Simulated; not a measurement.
**LiHS — field gradients at the nuclei**

The cell is a structure deposited in the COD, its atoms then relaxed with PBE in this cell.

Space group Pmc2_1 (No. 26); a = 6.1493, b = 3.9379, c = 7.8337 Å.

| site | Wyckoff | site symmetry | x | y | z |
| --- | --- | --- | --- | --- | --- |
| Li | 4c | 1 | 0.2497 | 0.4988 | 0.7483 |
| H5 | 2a | m.. | 0.0000 | 0.9983 | 0.4348 |
| H7 | 2b | m.. | 0.5000 | 0.1247 | 0.9999 |
| S9 | 2b | m.. | 0.5000 | 0.4685 | 0.9995 |
| S11 | 2a | m.. | 0.0000 | 0.0011 | 0.2619 |

One atom of each set is listed.

The numbers come from a DFT calculation (r2SCAN, plane waves and PAW, scalar-relativistic, 500 eV cutoff, Γ-centred 5×7×4 k-points, Fermi–Dirac smearing 0.02 eV).

V_zz is the principal component of the electric field gradient with the largest magnitude, η = (V_xx − V_yy)/V_zz and C_Q = eQV_zz/h.

⁶Li: I = 1, Q = -0.8080 mb; ²H: I = 1, Q = 2.858 mb; ³³S: I = 3/2, Q = -69.40 mb. Nuclear quadrupole moments: year-2017 set (Pyykkö).

Task: What field gradients does the calculation give at each kind of site?

Result: 

```tsv
site	atoms	first shell	V_zz (10²¹ V/m²)	η	C_Q (MHz)
Li	4	4 S at 2.49–2.50 Å	-0.020	0.80	0.000
H5	2	1 S at 1.35 Å	2.15	0.02	0.148
H7	2	1 S at 1.35 Å	2.16	0.02	0.149
S9	2	1 H at 1.35 Å; also 4 Li at 2.49–2.50 Å	17.98	0.09	-30.2
S11	2	1 H at 1.35 Å; also 4 Li at 2.50 Å	17.93	0.11	-30.1
```

At H5 and H7 V_zz points along its bond to S (within 1°) in each case. At S9 and S11 V_zz points along its bond to H (within 1°) in each case.

The largest force is 0.3 eV/Å, so the atoms aren't at the calculated equilibrium and relaxing them would move these values.

Run time: the run behind this (12 atoms in its input) took 91 s of wall time on one thread of Arm Neoverse N1. Launch command: `dft run input.yaml --threads 1 --pin off --max-ram 2560MiB --backend cpu --events-out ev --progress --plain --runs-dir out`. The host was shared, so the time is rough. The program was a development build.
